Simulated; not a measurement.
Method: PBE, scalar-relativistic; no spin polarisation; PAW, 420 eV, 8×8×8 k-mesh, Gaussian smearing of 0.05 eV. The datasets are the program's generated set soft_2.

A crystal of composition YX3, relaxed at this level of theory, gives this pattern between 10° and 80°.

Cu Kα1 powder pattern (kinematic, no thermal factors).
2θ (°) (relative intensity): 21.53 (7), 30.63 (6), 37.75 (100), 43.87 (49), 49.38 (3), 54.46 (3), 63.78 (33), 68.16 (2), 72.41 (1), 76.56 (40)

Problem. Which lattice and cell does the pattern come from?

Solution. Cubic, space group Pm-3m (No. 221), a = 4.124 Å, b = 4.124 Å, c = 4.124 Å, α = 90.00°, β = 90.00°, γ = 90.00°. The line positions fix the lattice at most, not the space group, and lines under 1 % of the strongest aren't listed; this is the group of the computed cell.

A compound YX3 has these computed properties.

| Quantity | Value |
| --- | --- |
| Band gap | zero (metallic) |
| Density of states at the Fermi level | 0.71 states/(eV·atom) |
| Bader charges | Y 1.73; X -0.58 e |
| Formation energy from the elements (0 K, uncorrected) | -0.99 eV/atom |
| Bulk modulus (Birch–Murnaghan) | 171 GPa |
| Pressure derivative B0′ | 5.1 |

Sites: Y on 1a, X on 3c.

Problem. Which element is X?
A. Pt
B. Hg
C. Os
D. Au

Solution. A. X is Pt, so the compound is YPt3.

The start was a prototype's sites filled with these elements; the Crystallography Open Database holds the compound in this structure.

For elements this heavy, spin–orbit coupling would shift levels and gaps; it isn't included here. The relaxed cell is 4 % larger in volume than the cell of this structure in the Crystallography Open Database (16.84 Å³/atom, 1973).

Cost: 8 of the runs behind this (PBE single point; inputs of 4 atoms) took 2.5 to 26 s of wall time each (median 3 s), on 2 threads of Intel Xeon at 2.7 GHz. Launch command: `dft run input.yaml --threads 2 --pin off --max-ram 2662MiB --backend cpu --events-out ev --progress --plain --runs-dir out`. The hosts were shared, and the program was a development build.
